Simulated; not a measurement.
Method: DFT PBE, scalar-relativistic, plane waves, PAW. Settings: cutoff 420 eV, Γ-centred meshes spaced at most about 0.3 Å⁻¹, and about 0.25 Å⁻¹ or finer for metals (2π included), Gaussian smearing. Spin is collinear.

All energies are static (0 K, no zero-point motion).

**Question.** Which of these relaxed structures of MnB₄W is the lowest in energy?
1.
(opposed moments near 1.3 μB)
```xyz
12
Lattice="2.9881 0.0000 0.0000 -1.4940 2.5878 0.0000 0.0000 0.0000 13.2180" Properties=species:S:1:pos:R:3 pbc="T T T"
Mn    0.0000    0.0000   11.8825
Mn    0.0000    0.0000    1.3355
B     0.0000    1.7252    2.7726
B     0.0000    0.0000    3.4082
B     1.4940    0.8626    6.6090
B     0.0000    0.0000    6.6090
B     0.0000    1.7252   10.4454
B     0.0000    0.0000    9.8098
B     1.4940    0.8626    0.0000
B     0.0000    1.7252    0.0000
W     0.0000    1.7252    4.9786
W     0.0000    1.7252    8.2395
```

2.
(parallel moments up to 2.0 μB)
```xyz
6
Lattice="3.0091 0.0000 0.0000 -1.5046 2.6060 0.0000 0.0000 0.0000 6.3093" Properties=species:S:1:pos:R:3 pbc="T T T"
Mn    0.0000    0.0000    0.0000
B     1.5046    0.8687    4.8201
B     1.5046    0.8687    1.4892
B     0.0000    1.7373    4.8201
B     0.0000    1.7373    1.4892
W     0.0000    0.0000    3.1546
```

**Answer.** 1. The other, cell 2, lies 117 meV/atom higher. Forms: cell 1 P-6m2; cell 2 P6/mmm. Counting B atoms around Mn and W (those within 1.25 times the shortest such distance or 1.15 times the sum of covalent radii): cell 1 has Mn 10, W 10; cell 2 has Mn 12, W 12. Cell 1 and cell 2 both hold B–B nets. Both come from invented guesses.

Spin–orbit coupling, which can matter for W, is left out. Another magnetic order may lie lower. Cells relaxed within their symmetry can be saddle points. Some structure types and database cells were kept out of the candidates from the start, so a known form may be missing.
